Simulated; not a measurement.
The cell below belongs to a search over invented structures; it isn't taken from experiment.

Input and command of a plane-wave DFT calculation:

```yaml
crystal:
  lattice:
    - [4.08610338, 0.0, 0.0]
    - [0.0, 4.08610338, 0.0]
    - [0.0, 0.0, 5.76526325]
  atoms:
    - { symbol: In, position: [0.5, 0.5, 0.5] }
    - { symbol: Ni, position: [0.0, 0.0, 0.5], spin: 2.0 }
    - { symbol: Sn, position: [0.0, 0.0, 0.0] }
    - { symbol: Se, position: [0.5, 0.5, 0.0] }
basis:
  ecutwfc: 420
kpoints:
  mp_grid: { grid: [4, 4, 3] }
hamiltonian:
  xc: pbe
scf:
  occupations: { method: gaussian, width: 0.15 }
  lower_state_search: "off"
output:
  forces: true
  stress: true
  eigenvalues: true
  populations: true
magnetization:
  spin_polarized: true
relax:
  adjacent_minimum: "off"
  f_tol: 0.08
  max_steps: 16
  cell: { stress_tol: 0.8 }
```

```bash
dft run input.yaml --threads 1 --pin off --max-ram 2560MiB --backend cpu --events-out ev --progress --plain --runs-dir out
```

Processor: Intel(R) Xeon(R) Processor @ 2.50GHz (Skylake/Cascade Lake), 1 thread, on a host shared with other jobs.

**Question.** Estimate time, memory and problem size.

**Answer.** About 79 s, peak memory 0.49 GiB. It solves 38 bands at 12 k points (after reduction by symmetry) with about 1803 plane waves (on the last cell), in 56 SCF iterations over 4 ionic steps.
